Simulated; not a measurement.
# Computed properties of ZrSnO4 (monoclinic HfO2 sites, P2_1)

All numbers come from an electronic-structure code. Values at 0 K without nuclear motion; no magnetic order is allowed, and the phase may be a hypothetical one.

Structure: a 12-atom cell of ZrSnO4 built on monoclinic HfO2 (relaxed group P2_1), at its r2SCAN minimum. It is monoclinic, P2_1 (No. 4); conventional cell a = 5.157 Å, b = 5.009 Å, c = 5.548 Å, β = 94.3°, 11.91 Å³ an atom. Zr is surrounded by 7 O at 2.02–2.56 Å; Sn is surrounded by 6 O at 2.02–2.12 Å; O is surrounded by 2 Zr at 2.05–2.06 Å and 1 Sn at 2.12 Å; O is surrounded by 2 Sn at 2.05–2.11 Å and 2 Zr at 2.44–2.56 Å; O is surrounded by 2 Sn at 2.02–2.08 Å and 1 Zr at 2.21 Å; O is surrounded by 2 Zr at 2.02–2.07 Å and 1 Sn at 2.11 Å.

```yaml
crystal:
  lattice:
    - [5.15252, 0.00000, 0.22646]
    - [0.00000, 5.00906, 0.00000]
    - [-0.65388, 0.00000, 5.50975]
  atoms:
    - { symbol: Zr, position: [0.26492, 0.47080, 0.46698] }
    - { symbol: Zr, position: [0.73508, 0.97080, 0.53302] }
    - { symbol: Sn, position: [0.74806, 0.50557, 0.06166] }
    - { symbol: Sn, position: [0.25194, 0.00557, 0.93834] }
    - { symbol: O, position: [0.42209, 0.78272, 0.66711] }
    - { symbol: O, position: [0.57791, 0.28272, 0.33289] }
    - { symbol: O, position: [0.54127, 0.26317, 0.82107] }
    - { symbol: O, position: [0.45873, 0.76317, 0.17893] }
    - { symbol: O, position: [0.07515, 0.27222, 0.14544] }
    - { symbol: O, position: [0.92485, 0.77222, 0.85456] }
    - { symbol: O, position: [0.94723, 0.70552, 0.35555] }
    - { symbol: O, position: [0.05277, 0.20552, 0.64445] }
```

Band edges at fixed r2SCAN geometry:
```tsv
level	k mesh	gap (eV)	kind	edges	least direct gap (eV)
PBE	6×6×6	3.16	indirect	Γ–Z (0.60) → Γ	3.20
PBE+SOC	6×6×6	3.17	indirect	Γ–Z (0.59) → Γ	3.20
r2SCAN	6×6×6	3.78	indirect	Γ–Z (0.59) → Γ	3.81
HSE06	4×4×4	4.81	indirect	Γ–Z (0.59) → Γ	4.84
PBE0	4×4×4	5.55	indirect	Γ–Z (0.59) → Γ	5.57
```
PBE: smearing of 0.02 eV; the others have fixed occupations.
Wave cutoffs: 420 eV, 500 eV (r2SCAN).
Points off the special ones are mesh points or PBE's searched band edges, reused at the other levels.

With HSE06 the valence top lies at Γ–Z (0.59 of the way from Γ) and the conduction bottom at Γ, 4.81 eV higher; the smallest vertical gap, at Γ, is 4.84 eV. Spin-orbit coupling changes the PBE gap by +0.003 eV, to 3.17 eV.

r2SCAN covers 38 % of the step from PBE to HSE06. For gaps to 0.1 eV, spin-orbit coupling (up to 0.01 eV here) can be left out. Direct and least gap lie within 0.04 eV at some levels, so the kind of gap isn't settled.

Only the levels marked +SOC include spin-orbit coupling.

The meshes of the hybrids are coarse, so their gaps aren't converged to the digits shown.

Time and hardware: 7 timed runs behind this (inputs of 12 atoms) took 5.6 to 91 s of wall time each (median 20 s), on one NVIDIA H100 GPU, with 2 threads of AMD EPYC 7R13 (Zen 3). For example: r2SCAN single point, 5.6 s; PBE band structure, 10 s; r2SCAN relaxation, 20 s; PBE relaxation, 49 s; PBE0 single point, 78 s; HSE06 single point, 91 s. Each time covers all that its run computed. The hosts were shared, and the program was a development build.
